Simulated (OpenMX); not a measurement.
Runs of OpenMX 3.8.5 on TePd. It takes space group P-6m2 (No. 187, hexagonal). The conventional cell has a = 4.035 Å, b = 4.035 Å, c = 3.938 Å, α = 90.00°, β = 90.00°, γ = 120.00°. Around Pd (site symmetry -6m2) lie 6 Te at 3.05 Å. Te (site symmetry -6m2) is surrounded by 6 Pd at 3.05 Å. Measurements of this composition are mostly on another form, of space group No. 194.

```tsv
level	gap on the mesh (eV)	pressure (GPa)
PBE	none	(a)
PBE+D3(BJ)	none	-12.6
PBE+D3	none	-11.8
PBE+D4	none	-12.6
```

Alike in all rows: task single point; potentials or basis OpenMX 2013 PBE set, Pd7.0-s3p2d2, Te7.0-s3p2d2f1, grid cutoff 500 Ry; no spin polarisation; cell as given; k mesh 7 × 7 × 5; smearing fermi-dirac 0.05 eV.

Task: Fill in the values left out.

Result: (a) -10.0.

Caveats: the basis of atomic orbitals isn't converged, which shifts pressures, moduli and gaps; pairwise dispersion overbinds metals, which lowers pressure and volume (some runs).

A k mesh can miss the band edges, and the runs leave out spin-orbit coupling on Pd, Te.

A gap of «none» marks a metal or a gap under the smearing width.

Wall time of the runs with 2 atoms in the input: PBE+D4 single point, 71 s; PBE+D3 single point, 73 s; PBE single point, 73 s; PBE+D3(BJ) single point, 74 s. They ran on one thread of Arm Neoverse V2. Each time covers all that its run computed. The hosts were shared, so the times are rough.
